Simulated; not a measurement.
Computed with DFT PBE, scalar-relativistic, plane waves, PAW. All cells share a 420 eV cutoff and Γ-centred k meshes spaced about 0.3 Å⁻¹ or finer (0.25 for metals, 2π included). No spin polarisation.

All energies are static (0 K, no zero-point motion).

Two forms of Li3Hf3Pb were relaxed alike.

A.

Space group P-1 (No. 2). a = 5.391 Å, b = 5.394 Å, c = 6.134 Å, α = 66.65°, β = 68.82°, γ = 60.19°
```
atom  site  symmetry       x       y       z
  Li    1g        -1  0.0000  0.5000  0.5000
  Li    1h        -1  0.5000  0.5000  0.5000
  Li    1b        -1  0.0000  0.0000  0.5000
  Hf    2i         1  0.8200  0.8425  0.0146
  Hf    1e        -1  0.5000  0.5000  0.0000
  Pb    1f        -1  0.5000  0.0000  0.5000
```

B.

Space group P1 (No. 1). a = 5.524 Å, b = 5.590 Å, c = 5.807 Å, α = 62.30°, β = 62.70°, γ = 68.55°
```
atom  site  symmetry       x       y       z
  Li    1a         1  0.1817  0.2230  0.6273
  Li    1a         1  0.5630  0.9660  0.3986
  Li    1a         1  0.9509  0.8454  0.0533
  Hf    1a         1  0.6458  0.3319  0.6438
  Hf    1a         1  0.5152  0.6184  0.0714
  Hf    1a         1  0.1123  0.2774  0.1103
  Pb    1a         1  0.0454  0.7523  0.5808
```

Task: Which is lower in energy, and by how much?

Result: A is lower, by 73 meV/atom. A has space group P-1 (No. 2), 19.9 Å³/atom and no gap on its mesh; B has space group P1 (No. 1), 19.8 Å³/atom and no gap. Counting all near atoms (those within 1.25 times the shortest distance at each site; a plus sign parts nearer from farther groups; a slash parts the counts of unlike sites), A has Li 8/6+4, Hf 10/12, Pb 6+4 and B has Li 2/2+2/1+4, Hf 11/12/14, Pb 11. Even the lower one lies +0.16 eV/atom against the reference forms of the elements (uncorrected), so neither is stable at this level. Both come from trial cells of a structure search, whose lowest cell (P6mm, 19.5 Å³/atom) lies 53 meV/atom below the lower of the two.

These runs have no spin–orbit coupling, which can matter for Hf and Pb. With atoms moved at random, A (by 21 meV/atom) fell into a lower structure. B had no clear such test and can be a saddle point. Some types were kept out of the candidates beforehand, so the set may lack a known form.

Run times: 3 of the runs behind this (PBE cell relaxation; inputs of 7 atoms) took 52 s to 6.1 min of wall time each, on one thread of Intel Xeon 6975P-C (Granite Rapids). Launch command: `dft run input.yaml --threads 1 --pin off --max-ram 2560MiB --backend cpu --events-out ev --progress --plain --runs-dir out`. The hosts were shared with other jobs. The program was a development build.
